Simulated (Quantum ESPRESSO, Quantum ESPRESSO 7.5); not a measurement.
# BN, zinc blende or diamond type, strained in the (001) plane, stepped through biaxial strain in the plane

Aim: how the results for BN, zinc blende or diamond type, strained in the (001) plane change with biaxial strain in the plane.

Main program and level: Quantum ESPRESSO 7.5; plane-wave DFT, PBE, GBRV ultrasoft pseudopotentials.

**1. The starting structure**

The structure is cubic, space group F-43m (No. 216). Conventional cell: a = 3.630 Å, b = 3.630 Å, c = 3.630 Å, α = 90.00°, β = 90.00°, γ = 90.00°. Nearest to B lie 4 N at 1.57 Å. Nearest to N lie 4 B at 1.57 Å. Farther neighbours and most contacts between anions are not listed.

Set-up: The cubic cell is relaxed first; each member is held at its strain in the plane while the axis along [001] relaxes. pwcond (ikind = 0) gives the complex bands along [001] at three points across. Fixed occupations.

Members -2, -1, 0, 1 and 2 took the same steps and show in the table alone.

**2. Variable-cell relaxation of the reference**

The bulk crystal is relaxed in cell and atoms; the members are built on its lattice constants.

Input file ref.vc.in:

```
&control
  prefix = 'ref.vc'
  outdir = './out'
  pseudo_dir = './pseudo'
  nstep = 40
  forc_conv_thr = 0.001
  calculation = 'vc-relax'
/
&system
  ibrav = 0
  nat = 4
  ntyp = 2
  ecutwfc = 50
  ecutrho = 250
  occupations = 'fixed'
/
&electrons
  conv_thr = 1e-10
  mixing_beta = 0.6
  electron_maxstep = 120
/
&ions
/
&cell
  press_conv_thr = 0.2
/
ATOMIC_SPECIES
  B   10.8100  b_pbe_v1.4.uspp.F.UPF
  N   14.0070  n_pbe_v1.2.uspp.F.UPF
CELL_PARAMETERS angstrom
  2.56679761570717 0.00000000000000 0.00000000000000
  0.00000000000000 2.56679761570717 0.00000000000000
  0.00000000000000 0.00000000000000 3.63000000000000
ATOMIC_POSITIONS crystal
  B   0.000000000000 0.000000000000 0.000000000000
  N   0.500000000000 0.000000000000 0.250000000000
  B   0.500000000000 0.500000000000 0.500000000000
  N   0.000000000000 0.500000000000 0.750000000000
K_POINTS automatic
  8 8 6 0 0 0
```

Launch:

```console
$ OMP_NUM_THREADS=1 mpirun -n 4 pw.x -nk 4 -in ref.vc.in > ref.vc.out
```

Log:

```text
Program PWSCF v.7.5 starts
[citation notice left out]

     Parallel version (MPI & OpenMP), running on       4 processor cores
     Number of MPI processes:                 4
     Threads/MPI process:                     1

     MPI processes distributed on     1 nodes
[...]
Current dimensions of program PWSCF are:
     Max number of different atomic species (ntypx) = 10
     Max number of k-points (npk) =  40000
     Max angular momentum in pseudopotentials (lmaxx) =  4
     Found identity + ( -0.5000 -0.5000 -0.5000) symmetry
     This is a supercell, fractional translations are disabled
     Message from routine setup:
     using ibrav=0 with symmetry is DISCOURAGED, use correct ibrav instead

     K-points division:     npool     =       4
     Subspace diagonalization in iterative solution of the eigenvalue problem:
     a serial algorithm will be used

     G-vector sticks info
     --------------------
     sticks:   dense  smooth     PW     G-vecs:    dense   smooth      PW
     Sum         473     373    121                10739     7731    1465

     Using Slab Decomposition

     bravais-lattice index     =            0
     lattice parameter (alat)  =       4.8505  a.u.
     unit-cell volume          =     161.3937 (a.u.)^3
     number of atoms/cell      =            4
     number of atomic types    =            2
     number of electrons       =        16.00
     number of Kohn-Sham states=            8
     kinetic-energy cutoff     =      50.0000  Ry
     charge density cutoff     =     250.0000  Ry
     scf convergence threshold =      1.0E-10
     mixing beta               =       0.6000
     number of iterations used =            8  plain     mixing
     energy convergence thresh.=      1.0E-04
     force convergence thresh. =      1.0E-03
     press convergence thresh. =      2.0E-01
     Exchange-correlation= SLA  PW   PBE  PBE
                           (   1   4   3   4   0   0   0)
     nstep                     =           40

     celldm(1)=   4.850545  celldm(2)=   0.000000  celldm(3)=   0.000000
     celldm(4)=   0.000000  celldm(5)=   0.000000  celldm(6)=   0.000000

     crystal axes: (cart. coord. in units of alat)
               a(1) = (   1.000000   0.000000   0.000000 )
               a(2) = (   0.000000   1.000000   0.000000 )
               a(3) = (   0.000000   0.000000   1.414214 )

     reciprocal axes: (cart. coord. in units 2 pi/alat)
               b(1) = (  1.000000  0.000000  0.000000 )
               b(2) = (  0.000000  1.000000  0.000000 )
               b(3) = (  0.000000  0.000000  0.707107 )

     PseudoPot. # 1 for B  read from file:
     ./pseudo/b_pbe_v1.4.uspp.F.UPF
     Pseudo is Ultrasoft + core correction, Zval =  3.0
     Generated by new atomic code, or converted to UPF format
     Using radial grid of  781 points,  4 beta functions with:
                l(1) =   0
                l(2) =   0
                l(3) =   1
                l(4) =   1
     Q(r) pseudized with  8 coefficients,  rinner =    1.100   1.100   1.100

     PseudoPot. # 2 for N  read from file:
     ./pseudo/n_pbe_v1.2.uspp.F.UPF
     Pseudo is Ultrasoft + core correction, Zval =  5.0
     Generated by new atomic code, or converted to UPF format
     Using radial grid of  729 points,  4 beta functions with:
                l(1) =   0
                l(2) =   0
                l(3) =   1
                l(4) =   1
     Q(r) pseudized with  8 coefficients,  rinner =    0.900   0.900   0.900

     atomic species   valence    mass     pseudopotential
     B                 3.00    10.81000     B ( 1.00)
     N                 5.00    14.00700     N ( 1.00)

      8 Sym. Ops. (no inversion) found

   Cartesian axes

     site n.     atom                  positions (alat units)
         1        B      tau(   1) = (   0.0000000   0.0000000   0.0000000  )
         2        N      tau(   2) = (   0.5000000   0.0000000   0.3535534  )
         3        B      tau(   3) = (   0.5000000   0.5000000   0.7071068  )
         4        N      tau(   4) = (   0.0000000   0.5000000   1.0606602  )

     number of k points=    60
                       cart. coord. in units 2pi/alat
        k(    1) = (   0.0000000   0.0000000   0.0000000), wk =   0.0052083
        k(    2) = (   0.0000000   0.0000000   0.1178511), wk =   0.0104167
        k(    3) = (   0.0000000   0.0000000   0.2357023), wk =   0.0104167
        k(    4) = (   0.0000000   0.0000000  -0.3535534), wk =   0.0052083
        k(    5) = (   0.0000000   0.1250000   0.0000000), wk =   0.0208333
        k(    6) = (   0.0000000   0.1250000   0.1178511), wk =   0.0416667
        k(    7) = (   0.0000000   0.1250000   0.2357023), wk =   0.0416667
        k(    8) = (   0.0000000   0.1250000  -0.3535534), wk =   0.0208333
        k(    9) = (   0.0000000   0.2500000   0.0000000), wk =   0.0208333
        k(   10) = (   0.0000000   0.2500000   0.1178511), wk =   0.0416667
[...]
k(   60) = (  -0.5000000  -0.5000000  -0.3535534), wk =   0.0052083

     Dense  grid:    10739 G-vectors     FFT dimensions: (  25,  25,  36)

     Smooth grid:     7731 G-vectors     FFT dimensions: (  24,  24,  32)

     Estimated max dynamical RAM per process >      12.23 MB

     Estimated total dynamical RAM >      41.05 MB

     Initial potential from superposition of free atoms

     starting charge      15.9994, renormalised to      16.0000
     Starting wfcs are   16 randomized atomic wfcs

     total cpu time spent up to now is        0.6 secs

     per-process dynamical memory:    14.0 Mb

     Self-consistent Calculation

     iteration #  1     ecut=    50.00 Ry     beta= 0.60
     Davidson diagonalization with overlap
     ethr =  1.00E-02,  avg # of iterations =  2.0

     total cpu time spent up to now is        0.7 secs

     total energy              =     -53.30191986 Ry
     estimated scf accuracy    <       0.44171329 Ry

     iteration #  2     ecut=    50.00 Ry     beta= 0.60
[...]
total energy              =     -53.41798969 Ry
     estimated scf accuracy    <       0.05816511 Ry

     iteration #  3     ecut=    50.00 Ry     beta= 0.60
[...]
total energy              =     -53.41783580 Ry
     estimated scf accuracy    <       0.00821031 Ry

     iteration #  4     ecut=    50.00 Ry     beta= 0.60
[...]
total energy              =     -53.41938062 Ry
     estimated scf accuracy    <       0.00889421 Ry

     iteration #  5     ecut=    50.00 Ry     beta= 0.60
[...]
N                0.5000000000        0.0000000000        0.2499991769
B                0.5000000000        0.5000000000        0.5000000000
N                0.0000000000        0.5000000000        0.7500008231
End final coordinates

[...]
Final scf calculation at the relaxed structure.
     The G-vectors are recalculated for the final unit cell
     Results may differ from those at the preceding step.

     G-vector sticks info
     --------------------
     sticks:   dense  smooth     PW     G-vecs:    dense   smooth      PW
     Sum         473     373    121                10675     7699    1449

     Using Slab Decomposition

     bravais-lattice index     =            0
     lattice parameter (alat)  =       4.8505  a.u.
     unit-cell volume          =     160.5501 (a.u.)^3
     number of atoms/cell      =            4
     number of atomic types    =            2
     number of electrons       =        16.00
     number of Kohn-Sham states=            8
     kinetic-energy cutoff     =      50.0000  Ry
     charge density cutoff     =     250.0000  Ry
     scf convergence threshold =      1.0E-12
     mixing beta               =       0.6000
     number of iterations used =            8  plain     mixing
     press convergence thresh. =      2.0E-01
     Exchange-correlation= SLA  PW   PBE  PBE
                           (   1   4   3   4   0   0   0)

     celldm(1)=   4.850545  celldm(2)=   0.000000  celldm(3)=   0.000000
     celldm(4)=   0.000000  celldm(5)=   0.000000  celldm(6)=   0.000000

     crystal axes: (cart. coord. in units of alat)
               a(1) = (   0.998264  -0.000000   0.000000 )
               a(2) = (  -0.000000   0.998264   0.000000 )
               a(3) = (   0.000000   0.000000   1.411719 )

     reciprocal axes: (cart. coord. in units 2 pi/alat)
               b(1) = (  1.001739  0.000000 -0.000000 )
               b(2) = (  0.000000  1.001739 -0.000000 )
               b(3) = ( -0.000000 -0.000000  0.708356 )

     PseudoPot. # 1 for B  read from file:
     ./pseudo/b_pbe_v1.4.uspp.F.UPF
     Pseudo is Ultrasoft + core correction, Zval =  3.0
     Generated by new atomic code, or converted to UPF format
     Using radial grid of  781 points,  4 beta functions with:
                l(1) =   0
                l(2) =   0
                l(3) =   1
                l(4) =   1
     Q(r) pseudized with  8 coefficients,  rinner =    1.100   1.100   1.100

     PseudoPot. # 2 for N  read from file:
     ./pseudo/n_pbe_v1.2.uspp.F.UPF
     Pseudo is Ultrasoft + core correction, Zval =  5.0
     Generated by new atomic code, or converted to UPF format
     Using radial grid of  729 points,  4 beta functions with:
                l(1) =   0
                l(2) =   0
                l(3) =   1
                l(4) =   1
     Q(r) pseudized with  8 coefficients,  rinner =    0.900   0.900   0.900

     atomic species   valence    mass     pseudopotential
     B                 3.00    10.81000     B ( 1.00)
     N                 5.00    14.00700     N ( 1.00)

      8 Sym. Ops. (no inversion) found

   Cartesian axes

     site n.     atom                  positions (alat units)
         1        B      tau(   1) = (   0.0000000   0.0000000   0.0000000  )
         2        N      tau(   2) = (   0.4991320  -0.0000000   0.3529287  )
         3        B      tau(   3) = (   0.4991320   0.4991320   0.7058596  )
         4        N      tau(   4) = (  -0.0000000   0.4991320   1.0587906  )

     number of k points=    60
                       cart. coord. in units 2pi/alat
        k(    1) = (   0.0000000   0.0000000   0.0000000), wk =   0.0052083
        k(    2) = (   0.0000000   0.0000000   0.1180594), wk =   0.0104167
        k(    3) = (   0.0000000   0.0000000   0.2361187), wk =   0.0104167
        k(    4) = (   0.0000000   0.0000000  -0.3541781), wk =   0.0052083
        k(    5) = (   0.0000000   0.1252174   0.0000000), wk =   0.0208333
        k(    6) = (   0.0000000   0.1252174   0.1180594), wk =   0.0416667
        k(    7) = (   0.0000000   0.1252174   0.2361187), wk =   0.0416667
        k(    8) = (   0.0000000   0.1252174  -0.3541781), wk =   0.0208333
        k(    9) = (   0.0000000   0.2504348   0.0000000), wk =   0.0208333
        k(   10) = (   0.0000000   0.2504348   0.1180594), wk =   0.0416667
[...]
k(   60) = (  -0.5008695  -0.5008695  -0.3541781), wk =   0.0052083

     Dense  grid:    10675 G-vectors     FFT dimensions: (  25,  25,  36)

     Smooth grid:     7699 G-vectors     FFT dimensions: (  24,  24,  32)

     Estimated max dynamical RAM per process >      12.34 MB

     Estimated total dynamical RAM >      41.54 MB

     Initial potential from superposition of free atoms

     starting charge      15.9994, renormalised to      16.0000
     Starting wfcs are   16 randomized atomic wfcs

     total cpu time spent up to now is        6.1 secs

     per-process dynamical memory:    13.9 Mb

     Self-consistent Calculation

     iteration #  1     ecut=    50.00 Ry     beta= 0.60
     Davidson diagonalization with overlap
     ethr =  1.00E-06,  avg # of iterations =  7.0

     total cpu time spent up to now is        6.4 secs

     total energy              =     -53.31213910 Ry
     estimated scf accuracy    <       0.43286712 Ry

[...]
iteration # 24     ecut=    50.00 Ry     beta= 0.60
[...]
End of self-consistent calculation

          k = 0.0000 0.0000 0.0000 (   999 PWs)   bands (ev):

    -9.0877  -3.5466   2.1815   6.1753   6.1753  11.0467  11.0467  11.0470

          k = 0.0000 0.0000 0.1181 (   975 PWs)   bands (ev):

    -8.8639  -4.3070   3.1059   6.3960   6.3960  10.4554  10.5032  10.5032

          k = 0.0000 0.0000 0.2361 (   968 PWs)   bands (ev):

    -8.2021  -5.7566   5.0150   7.0421   7.0421   8.9861   9.3102   9.3102

          k = 0.0000 0.0000-0.3542 (   960 PWs)   bands (ev):

    -7.1372  -7.1372   7.0828   7.0828   8.0570   8.0570   8.0571   8.0571

          k = 0.0000 0.1252 0.0000 (   967 PWs)   bands (ev):

    -8.8361  -3.4749   2.3924   5.1211   6.3877   9.9249  10.4179  10.9515

          k = 0.0000 0.1252 0.1181 (   963 PWs)   bands (ev):

    -8.6145  -4.1774   3.0800   5.5381   6.6012   8.8155  10.4677  10.6636

[...]
highest occupied level (ev):    11.0470

!    total energy              =     -53.42095272 Ry
     estimated scf accuracy    <          1.4E-13 Ry

     The total energy is the sum of the following terms:
     one-electron contribution =       8.97674881 Ry
     hartree contribution      =       7.24376941 Ry
     xc contribution           =     -17.08586784 Ry
     ewald contribution        =     -52.55560310 Ry

     convergence has been achieved in  24 iterations

     Forces acting on atoms (cartesian axes, Ry/au):

     atom    1 type  1   force =     0.00000000    0.00000000    0.00000000
     atom    2 type  2   force =     0.00000000    0.00000000    0.00000009
     atom    3 type  1   force =     0.00000000    0.00000000    0.00000000
     atom    4 type  2   force =     0.00000000    0.00000000   -0.00000009

     Total force =     0.000000     Total SCF correction =     0.000000
     SCF correction compared to forces is large: reduce conv_thr to get better values

     Computing stress (Cartesian axis) and pressure

          total   stress  (Ry/bohr**3)                   (kbar)     P=       -0.06
  -0.00000046  -0.00000000   0.00000000           -0.07       -0.00        0.00
  -0.00000000  -0.00000046   0.00000000           -0.00       -0.07        0.00
   0.00000000   0.00000000  -0.00000039            0.00        0.00       -0.06

[...]
=------------------------------------------------------------------------------=
   JOB DONE.
=------------------------------------------------------------------------------=
```

The job ended after 10 s (4 MPI ranks of Arm Neoverse V2, shared host; peak memory 0.24 GiB; 41 s of CPU time).

Relaxation path:

| step | energy less that of the first step (eV) | largest force (eV/Å) | volume (Å³) |
| --- | --- | --- | --- |
| 1 | 0.0000 | 0.0002 | 23.92 |
| 2 | -0.0002 | 0.0000 | 23.68 |
| 3 | -0.0008 | 0.0000 | 23.79 |
| 4 | -0.0005 | 0.0000 | 23.79 |

| conventional cell, symmetrised | before | after | change |
| --- | --- | --- | --- |
| a (Å) | 3.630 | 3.624 | -0.2 % |
| b (Å) | 3.630 | 3.624 | -0.2 % |
| c (Å) | 3.630 | 3.624 | -0.2 % |
| volume (Å³/atom) | 5.98 | 5.95 | -0.5 % |

Final coordinates:

```xyz
4
Lattice="2.5623 0.0000 0.0000 0.0000 2.5623 0.0000 0.0000 0.0000 3.6236" Properties=species:S:1:pos:R:3 pbc="T T T"
B     0.0000    0.0000    0.0000
N     1.2812    0.0000    0.9059
B     1.2812    1.2812    1.8118
N     0.0000    1.2812    2.7177
```

 The last row is no step: it is a fresh SCF in the final cell with a new plane-wave basis, +0 meV from the row before.

This step gave:

```
free energy                    : -726.8291 eV
valence top, on the run's zero : 11.05 eV
```

(Part 1 of 6 ends here.)

[Logs are printed without paths, hosts, clocks, repeated set-up lines and the standing remarks that a program may print on its own settings, such as how far it seeks lower states.]

[Hosts, paths, dates, database ids (printed as entryN), source tags and the programs' standing remarks are cut or masked in the printed files.]

[Maps of the electrostatic potential energy from the unnamed code leave out the sawtooth potential of an applied field or a dipole correction, so their vacuum need not be flat; planar profiles and work functions include it.]
